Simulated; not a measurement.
RbCl: direct gap against volume per atom

Results calculated with an electronic-structure code, not measured. Plane-wave density functional theory, PAW datasets, Gaussian smearing 0.05 eV: Kohn-Sham gaps of one periodic cell over its k-point mesh and, where one was run, its band path; band edges are those on the mesh.

Cell of the first row (space group Pm-3m, No. 221):
```
CELL_PARAMETERS angstrom
3.75440 0.00000 0.00000
0.00000 3.75440 0.00000
0.00000 0.00000 3.75440
ATOMIC_POSITIONS crystal
Rb 0.00000 0.00000 0.00000
Cl 0.50000 0.50000 0.50000
```

Settings of every row: paw set soft_2; functional PBEsol; spin treatment none; moment partition spheres; spin axis none; wave cutoff 420 eV; k mesh 8x8x8; SCF start atoms; lower state search light; symmetry use detected.

Atom first moment, atom hubbard u: 0 on all atoms.

Limits: semilocal functionals tend to give too small a gap.

| row | volume per atom (Å³) | direct gap (eV) | band gap (eV) |
| --- | --- | --- | --- |
| 1 | 26.461 | 5.53 | 5.466 |
| 2 | 26.943 | 5.437 | 5.367 |
| 3 | 28.154 | 5.221 | 5.14 |
| 4 | 28.74 | 5.125 | 5.04 |
| 5 | 29.327 | 5.034 | 4.945 |
| 6 | 29.913 | ? | ? |
| 7 | 30.5 | 4.866 | 4.771 |

Question: what direct gap should row 6 give?

Worked fit of direct gap. Take t = volume per atom − 28, in Å³. The shown rows have t = -1.539, -1.057, 0.154, 0.74, 1.327, 2.5. Least squares give direct gap = 5.2477 − 0.17152 × t + 0.00758 × t² eV; a straight line predicts inner rows, each left out in turn, worse (root mean square 0.013 against 0.00064 eV). The rows lie off it by 0.000, 0.000, 0.000, 0.000, 0.001, 0.000. The withheld row has t = 1.913, so the fit gives 5.2477 − 0.17152 × (1.913) + 0.00758 × (1.913)² = 4.947 eV.

The calculation gave 4.948 eV. The fit lies 0.001 eV (0.15 % of the column's range) below it, one unit of the last digit.

The other values of row 6: band gap 4.856 eV.

Cost: 7 timed runs behind this (PBEsol single point; inputs of 2 atoms) needed 0.67 to 0.73 s of wall time each (median 0.68 s), on 4 threads (processor not recorded). The program was a development build.
